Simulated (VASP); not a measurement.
Wanted: the native input for a VASP 6.6.1 run.

```yaml
Task: single point
Functional: PBE
Potentials_or_basis: VASP PAW PBE potentials, release 64 (Pt, Te)
Cutoff: 520 eV
k_mesh: 4 × 4 × 4
Occupations: fermi-dirac, width 0.02 eV
Spin: no spin polarisation
Dipole_correction: no
Further_INCAR_settings: ALGO = Normal; EDIFF = 1e-06; NBANDS = 18
```

The structure of Te2Pt lies in POSCAR:

```
Te2Pt
1.0
    0.0000000000      3.3789802380      3.3789802380
    3.3789802380      0.0000000000      3.3789802380
    3.3789802380      3.3789802380      0.0000000000
Pt Te
1 2
Direct
    0.0000000000      0.0000000000      0.0000000000
    0.2500000000      0.2500000000      0.2500000000
    0.7500000000      0.7500000000      0.7500000000
```

The cell was built by a generator and needn't be a form met in nature.

The input as run:

INCAR

```
SYSTEM = Te2Pt
PREC = Accurate
ENCUT = 520
EDIFF = 1E-6
ISMEAR = -1
SIGMA = 0.02
LREAL = .FALSE.
LASPH = .TRUE.
NELM = 100
ALGO = Normal
ISIF = 2
LWAVE = .FALSE.
LCHARG = .FALSE.
GGA = PE
NBANDS = 18
```

KPOINTS

```
Automatic mesh
0
G
  4 4 4
  0 0 0
```

Potentials or basis: VASP PAW PBE potentials, release 64 (Pt, Te).

Launch:

```console
$ cat potpaw_PBE.64/Pt/POTCAR potpaw_PBE.64/Te/POTCAR > POTCAR
$ mpirun -np 1 vasp_std > vasp.out
```

It gave:

- Pressure: 1.2 GPa
- Band gap on the k mesh: none (metal or under the smearing width)

Caveat: the k mesh is coarse (spacing up to 0.40 Å⁻¹), so the values aren't converged.

Run time: 22 s on 1 thread of Intel(R) Xeon(R) Platinum 8488C (Sapphire Rapids), on a shared host, peak memory 0.2 GiB.
